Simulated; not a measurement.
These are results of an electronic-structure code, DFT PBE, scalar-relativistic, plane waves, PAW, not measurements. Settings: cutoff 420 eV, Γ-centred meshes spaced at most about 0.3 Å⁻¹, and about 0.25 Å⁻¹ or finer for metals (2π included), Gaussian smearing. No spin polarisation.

Each guess is relaxed in cell and atoms at zero pressure, on a coarse mesh first where it starts far from rest and then on a converged one. The steps can't lower the symmetry of the start, but it can rise. Energies are static (0 K, no zero-point motion).

Two unrelaxed guesses for Zn₂GaO₂:

A.

Space group I4/mmm (No. 139). a = 3.677 Å, b = 3.677 Å, c = 9.502 Å, α = 90.00°, β = 90.00°, γ = 90.00°
```
atom  site  symmetry       x       y       z
  Zn    4e       4mm  0.0000  0.0000  0.3773
  Ga    2a     4/mmm  0.0000  0.0000  0.0000
   O    4d      -4m2  0.0000  0.5000  0.2500
```

B.

Space group P4mm (No. 99). a = 5.035 Å, b = 5.035 Å, c = 3.205 Å, α = 90.00°, β = 90.00°, γ = 90.00°
| atom | site | symmetry | x | y | z |
| --- | --- | --- | --- | --- | --- |
| Zn | 2c | 2mm. | 0.5000 | 0.0000 | 0.5607 |
| Ga | 1b | 4mm | 0.5000 | 0.5000 | 0.3389 |
| O | 2c | 2mm. | 0.5000 | 0.0000 | 0.0835 |

Question: Where do they end, and which end is lower?

Answer: A ends lower, by 140 meV/atom. A: I4/mmm at 12.8 Å³/atom → I4/mmm at 13.6 Å³/atom; B: P4mm at 16.2 Å³/atom → P4/mmm at 20.3 Å³/atom. Counting O atoms around Ga and Zn (those within 1.25 times the shortest such distance or 1.15 times the sum of covalent radii, 1.27 where that leaves under three; the shortest distance is added where it exceeds 1.18 times the sum of covalent radii), the end of A has Zn 4, Ga 8 from 3.0 Å and the end of B has Zn 2, Ga 4 from 2.7 Å. End of A. Conventional cell: a = 3.873 Å, c = 9.045 Å. Around Zn lie 4 O at 2.08 Å, 5 Ga at 3.01–3.13 Å and 5 Zn at 3.02–3.12 Å; Ga has 8 O at 2.98 Å and 10 Zn at 3.01–3.13 Å; O is surrounded by 4 Zn at 2.08 Å, 4 O at 2.74 Å and 4 Ga at 2.98 Å. End of B. Conventional cell: a = 5.337 Å, c = 3.571 Å. Zn has 2 O at 1.79 Å; around Ga lie 4 O at 2.67 Å (long against the sum of covalent radii); O is surrounded by 2 Zn at 1.79 Å and 2 Ga at 2.67 Å.

Ends held by symmetry can be saddle points. Neither end is the lowest form computed: that has space group P-3m1 (No. 164) and lies 245 meV/atom below the better end. In I4/mmm, P4/mmm an odd number of electrons in the primitive cell allows no gap without spin; a larger cell or a magnetic state could open one. Some candidate types were left out of the draw beforehand, so a known form may be missing.
